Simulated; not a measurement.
Input

```yaml
crystal:
  lattice:
    - [0.0, 2.8091345367, 2.8091345367]
    - [2.8091345367, 0.0, 2.8091345367]
    - [2.8091345367, 2.8091345367, 0.0]
  atoms:
    - { symbol: Pd, position: [0.125, 0.125, 0.125] }
    - { symbol: Pd, position: [0.875, 0.875, 0.875] }
hamiltonian:
  xc: lda
  pseudopotentials:
    kind: paw
    paw:
      Pd: "pseudopotentials/Pd.paw"
basis:
  ecutwfc: 420
  fft_grid_basis: typed
kpoints:
  mp_grid: { grid: [11, 11, 11], shift: [0, 0, 0] }
magnetization:
  spin_polarized: false
scf:
  occupations: { method: fermi_dirac, width: 0.1 }
  lower_state_search: "off"
output:
  stress: true
  write_density: true
  write_potential: true
  elf: true
  volumetric_format: npy
```

Terminal output

```
Warning: the record states the generating functional pbe (its physics header spells it `PBE`), which answers neither for hamiltonian.xc's functional nor for the lda family's — results may be inconsistent (PPs are generated against a specific XC)
Engine: dft, x86_64-unknown-linux-gnu
Pseudopotentials: kind: paw
Pseudopotential: Pd, paw, valence charge 18, recommended cutoff 420 eV (normal) 
Functional definition: SPW92
  exchange = slater_x
  correlation = pw_c
Crystal: 2 atoms, lattice volume = 44.335 Å³
Basis set: ecut = 420 eV, 893 PW (Γ)
Bands: 22, of which v1, the nominal top of the filled ones, is band 18 counted from 1 (17 counted from 0)
Symmetry: 48 space group operations
Space group: Fd-3m (ITA 227), of the structure as read, at distance tolerance 3.5e-5 Å
k-points: 56 of 1331
Non-local potential: Pd, projectors of the file, l = 0: 2, l = 1: 2, l = 2: 2, l = 3: 1
PAW form: soft (Blöchl's): semilocal exchange-correlation on the pseudo side does not see the compensation charge
PAW frozen core: Pd, regenerated for the run's functional, and the local potential with it (the file was generated under x = pbe(κ = 0.804, μ = 0.2195149727645171), c = pbe(β = 0.06672455060314922))
PAW one-centre angular grid: Pd, 590 points (default); XC on 64 Gauss nodes
Initial density: superposition of atomic densities (neutral atoms: chi_scale 0, normalization atom), corrected by the library's trained network
Initial wavefunctions: pseudopotential atomic-orbital guess
Functional: x = slater, c = lda
SCF iter   1: F=—  HF=-13686.457155 eV  |F-HF|=—  |Δ(HF+E_count)|=         —  Δρ=1.68e-2  dr2=1.06e-1  ethr=1.77e-3  ⟨swp⟩=5.4  Hψ=5405  notcnv=0
SCF iter   2: F=—  HF=-13686.448691 eV  |F-HF|=—  |Δ(HF+E_count)|=   8.46e-3  Δρ=1.37e-2  dr2=6.72e-2  ethr=2.94e-4  ⟨swp⟩=2.0  Hψ=2470  notcnv=0
SCF iter   3: F=—  HF=-13686.432417 eV  |F-HF|=—  |Δ(HF+E_count)|=   1.63e-2  Δρ=1.82e-3  dr2=1.69e-3  ethr=1.87e-4  ⟨swp⟩=2.0  Hψ=1999  notcnv=0
SCF iter   4: F=—  HF=-13686.432006 eV  |F-HF|=—  |Δ(HF+E_count)|=   4.12e-4  Δρ=2.23e-4  dr2=3.58e-5  ethr=4.70e-6  ⟨swp⟩=2.9  Hψ=2441  notcnv=0
SCF iter   5: F=—  HF=-13686.431998 eV  |F-HF|=—  |Δ(HF+E_count)|=   7.96e-6  Δρ=3.74e-5  dr2=3.62e-7  ethr=9.95e-8  ⟨swp⟩=2.4  Hψ=1773  notcnv=0
SCF iter   6: F=-13686.431998 eV  HF=-13686.431998 eV  |F-HF|=1.40e-9  |Δ(HF+E_count)|=   8.12e-8  Δρ=2.77e-6  dr2=2.04e-9  ethr=2.78e-10  ⟨swp⟩=8.4  Hψ=8037  notcnv=0
SCF 1 converged in 6 iterations: F = -13686.431998 eV  dr2 = 2.04e-9
SCF converged after 6 iterations
Free energy (F): -13686.431998 eV
Harris-Foulkes:  -13686.431998 eV  (|F-HF|=1.40e-9)
Internal energy: -13686.262003 eV  (E = F + TS)
E sigma→0 (E₀):  -13686.347000 eV
Entropy (-TS):   -0.169995 eV (-84.998 meV/atom)
Fermi energy:    11.256669 eV
--- Per-component energies (eV) ---
  E_band       = -580.291061
  E_kinetic    = 1027.917300
  E_local      = -5249.740907  (includes V_loc(G=0)·N_el)
  E_nonlocal   = 447.258383
  E_hartree    = 2139.801630
  E_xc         = -332.620810
  E_vxc        = -419.066515  (∫ρ·V_xc dr)
  E_paw        = -7246.970939  (= ΣΔE_a)
  E_vpaw       = -666.264595  (= ΣTr[D̂ρ^β])
  E_aug_tail   = 0.000397  (compensation charges beyond the density's cutoff)
  E_ewald      = -4473.268523
  E_core_change = 1.361468  (= ΣΔE_core)
  E_smearing   = -0.169995  (= −TS)
  E_closure    = -0.000000  (closes the sum)
  Σ components = -13686.431998   (vs F -13686.431998, Δ=0.00e0)
--- Stress (GPa, compression-positive) ---
       -0.050685       0.000000      -0.000000
        0.000000      -0.050685      -0.000000
        0.000000       0.000000      -0.050685
  P = ⅓ Tr σ = -0.0507 GPa (-0.507 kbar)
--- Band table (eV; the first three rows and the last of 56) ---
  k-point 0: bands = ["-72.8645", "-72.6876", "-38.7755", "-38.7755", "-38.7755", "-38.3797", "-38.3797", "-38.3797", "6.1562", "7.4288", "7.4288", "7.6041", "7.6041", "7.6041", "9.7156", "9.7156", "9.7156", "11.0930", "11.0930", "23.5129", "23.5129", "23.5129"]
  k-point 1: bands = ["-72.8618", "-72.6903", "-38.7788", "-38.7788", "-38.7740", "-38.3815", "-38.3763", "-38.3763", "6.2848", "7.3365", "7.3365", "7.6062", "7.7320", "7.7320", "9.6625", "9.7017", "9.7017", "11.0937", "11.0937", "21.2300", "22.7054", "22.7054"]
  k-point 2: bands = ["-72.8543", "-72.6979", "-38.7875", "-38.7875", "-38.7700", "-38.3864", "-38.3676", "-38.3676", "6.6397", "7.2554", "7.2554", "7.6267", "7.8908", "7.8908", "9.5442", "9.6935", "9.6935", "11.0857", "11.0857", "18.8309", "21.8079", "21.8079"]
  k-point 55: bands = ["-72.7845", "-72.7680", "-38.8567", "-38.8481", "-38.6059", "-38.5527", "-38.3071", "-38.2992", "6.8823", "6.9616", "7.8831", "8.0913", "8.5537", "8.8621", "9.0213", "9.2664", "11.3068", "11.3596", "13.1838", "13.7105", "14.4424", "15.6248"]
```

Timing: the run behind this (2 atoms in its input) took 1.6 s on 2 threads (processor not recorded). The program was a development build.
